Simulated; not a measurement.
# Er3O: computed properties

These are results of DFT PBE, scalar-relativistic, plane waves, PAW, and for the lanthanide a 4f-in-core norm-conserving potential, in the program, not measurements.

Settings: cutoff 770 eV, Γ-centred mesh 14×14×6 on the computed 4-atom cell, Gaussian smearing of 0.10 eV; no spin polarisation.

The structure is relaxed at this level of theory with its symmetry kept, and needn't be the ground state of this composition.

Space group P4/mmm (No. 123), tetragonal, a = 3.165 Å, c = 8.516 Å. Er on a site of symmetry 4/mmm has 4 Er at 3.16 Å and 8 Er at 3.53 Å; Er on a site of symmetry 4mm is surrounded by 4 O at 2.71 Å, 5 Er at 3.06–3.16 Å and 4 Er at 3.53 Å; O has 8 Er at 2.71 Å and 4 O at 3.16 Å.

| Quantity | Value |
| --- | --- |
| Volume per atom | 143.9 bohr³ |
| Kohn–Sham band gap | none (metal) |
| Density of states at the Fermi level | 5.7 states/eV per cell |

Spin-orbit coupling is left out, which matters for the bands of heavy elements. Spin polarisation was left out, and a magnetic state may lie lower.

Another cell of Er3O relaxed alike, in P6_3/mcm, lies 0.57 eV/atom lower, so this cell isn't the stable form at this level.

The cell was found from a structure generator's guess, not taken from experiment.

The lanthanide is trivalent by construction, without f bands, f moments or other valences.

Wall-clock times, where recorded: PBE single point (4 atoms), 1.9 min; PBE cell relaxation (2 runs, 4 to 8 atoms), 3 to 4.7 min each. They ran on one thread of Arm Neoverse V1. Launch command: `dft run input.yaml --threads 1 --pin off --max-ram 2560MiB --backend cpu --events-out ev --progress --plain --runs-dir out`. This isn't a like-for-like benchmark. The hosts were shared, and the program was a development build.
